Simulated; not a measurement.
# Energy ranking of Ir₄Pt structures

All numbers below come from an electronic-structure code, DFT PBE, scalar-relativistic, plane waves, PAW. Settings: cutoff 420 eV, Γ-centred meshes spaced at most about 0.3 Å⁻¹, and about 0.25 Å⁻¹ or finer for metals (2π included), Gaussian smearing. No spin polarisation.

The zero of energy is the elements' standard structures at the same level; no fitted shifts are applied.

All energies are static (0 K, no zero-point motion). Only the structures computed here compete, so a lower one can exist. Spin–orbit coupling, which can matter for Ir and Pt, is left out.

Invented guesses were relaxed alike, and ends that match in structure were merged. ΔE counts from the first row. Coordination counts all near atoms (those within 1.25 times the shortest distance at each site; a plus sign parts nearer from farther groups). The ends were matched against large subsets of the Crystallography Open Database and the Materials Project, so a missing match doesn't prove that a structure is unreported.

```tsv
#	reached from	type and space group	atoms	Å³/atom	coordination	ΔE (meV/atom)	gap on mesh (eV)	in databases
1	Co4H type (P-3m1)	P-3m1 (No. 164)	5	14.7	Ir 12, Pt 12	0	0.00	no match
2	random cell	I4/mmm (No. 139)	5	15.7	Ir 9, Pt 8	196	0.00	no match
3	random cell	P6/mmm (No. 191)	5	17.2	Ir 4+4, Pt 12	465	0.00	no match
```

The lowest: Space group P-3m1 (No. 164), trigonal, a = 2.756 Å, c = 11.204 Å. Ir on its first site is surrounded by 9 Ir at 2.71–2.76 Å and 3 Pt at 2.79 Å; Ir on its second site has 12 Ir at 2.71–2.76 Å; Pt is surrounded by 6 Pt at 2.76 Å and 6 Ir at 2.79 Å. Its energy over the elements is +0.06 eV/atom. A positive value: parting into the elements would lower its energy. An observed structure of this formula, if there is one, may be missing.

```cif
data_structure
_symmetry_space_group_name_H-M 'P 1'
_symmetry_Int_Tables_number 1
_cell_length_a 2.7565
_cell_length_b 2.7565
_cell_length_c 11.2040
_cell_angle_alpha 90.000
_cell_angle_beta 90.000
_cell_angle_gamma 120.000
_cell_volume 73.73
loop_
_atom_site_label
_atom_site_type_symbol
_atom_site_fract_x
_atom_site_fract_y
_atom_site_fract_z
_atom_site_occupancy
Ir1 Ir 0.33333 0.66667 0.79576 1
Ir2 Ir 0.33333 0.66667 0.39980 1
Ir3 Ir 0.66667 0.33333 0.20424 1
Ir4 Ir 0.66667 0.33333 0.60020 1
Pt1 Pt 0.00000 0.00000 0.00000 1
```

The second: Space group I4/mmm (No. 139), tetragonal, a = 6.392 Å, c = 3.837 Å. Around Ir lie 7 Ir at 2.61–2.68 Å and 2 Pt at 2.70 Å; Pt is surrounded by 8 Ir at 2.70 Å. Counting all near atoms, the first has Ir 12, Pt 12 and the second has Ir 9, Pt 8. Cells relaxed within their symmetry can be saddle points. Some structure types and database cells were kept out of the candidates from the start, so a known form may be missing.
